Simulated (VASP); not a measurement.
**RbCl: single point with PBE**

RbCl:

```
Rb Cl
1.0
     4.00293    0.00000    0.00000
     0.00000    4.00293    0.00000
     0.00000    0.00000    4.00293
Rb Cl
1 1
Direct
  0.50000 0.50000 0.50000
  0.00000 0.00000 0.00000
```

The cell was built by a generator and needn't be a form met in nature.

* Program: VASP 6.6.1
* Task: single point
* Functional: PBE
* Potentials or basis: VASP PAW PBE potentials, release 64 (Rb_sv, Cl)
* Cutoff: 520 eV
* k mesh: 6 × 6 × 6
* Occupations: gaussian, width 0.02 eV
* Spin: no spin polarisation

* Pressure: 0.0 GPa
* Band gap on the k mesh: 4.75 eV, indirect (least direct gap 4.85 eV)

Levels at points of the mesh, in eV from the valence-band top:
| k point | band 6 | band 7 | band 8 | band 9 | band 10 | band 11 |
| --- | --- | --- | --- | --- | --- | --- |
| (0.00, 0.00, 0.00) | -0.10 | -0.10 | -0.10 | 4.75 | 6.27 | 6.27 |
| (0.50, 0.00, 0.00) | -1.41 | -0.18 | -0.18 | 7.53 | 7.84 | 8.06 |
| (0.50, 0.50, 0.00) | -0.80 | -0.80 | 0.00 | 6.15 | 6.87 | 8.80 |
| (0.50, 0.50, 0.50) | -1.11 | -1.11 | -1.11 | 9.46 | 9.46 | 9.46 |

It took 9.2 s on 1 thread of Intel(R) Xeon(R) Platinum 8488C (Sapphire Rapids) (shared host), peak memory 0.17 GiB.

A k mesh can miss the band edges. As with any semilocal functional, this PBE gap is likely too small.
